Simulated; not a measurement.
# Density of states of Rb₂S

```xyz
3
Lattice="0.0000 3.9140 3.9140 3.9140 0.0000 3.9140 3.9140 3.9140 0.0000" Properties=species:S:1:pos:R:3 pbc="T T T"
S     0.0000    0.0000    0.0000
Rb    1.9570    1.9570    1.9570
Rb    5.8710    5.8710    5.8710
```

The structure comes from a relaxation in the same program, started in the fluorite type, and has space group Fm-3m. Whether it is a known phase or the ground state wasn't checked.

Computed with DFT, PBE, all-electron LAPW, scalar-relativistic.

Sampling and basis: a Γ-centred 10×10×10 k mesh, Fermi–Dirac smearing of 0.05 eV, basis error target 0.5 meV/atom, no spin polarisation.

(1) Which of the resolved shells contributes most in the top eV of the valence band?

(2) Tabulate the density of states.

## Answers

(1) S 3p, with 89 % of all states there; Rb 5s follows with 7 %.

(2) States per eV and cell, averaged over 0.4 eV, from -0.7 to 3.9 eV, with energies (bin centres) from the valence-band top; empty bins are left out. The partial columns, the largest 4 alone, are projections on Löwdin-orthogonalised atomic shells (those that the program's projection atoms carry: the occupied ones and, for some elements, an empty d or f shell; other empty shells have no column), summed over atoms of an element. Weights on diffuse s and p shells depend on that basis and aren't pure angular character.
```
E (eV)  total  S 3p  Rb 5s  Rb 4p  S 3s
  -0.6   4.97  3.96   0.81   0.05  0.02
  -0.2  10.03  9.36   0.23   0.13  0.00
   2.2   0.08  0.00   0.06   0.00  0.01
   2.6   0.20  0.02   0.13   0.00  0.03
   3.0   0.35  0.05   0.23   0.01  0.04
   3.4   3.37  0.24   1.01   0.02  0.07
   3.8   1.00  0.11   0.45   0.01  0.02
```

The run behind this (3 atoms in its input) took 43 s on one thread (processor not recorded). The command was `dft run input.yaml --threads 1 --pin off --max-ram 3072MiB --backend cpu --events-out ev --progress --plain --runs-dir out`. The program was a development build.
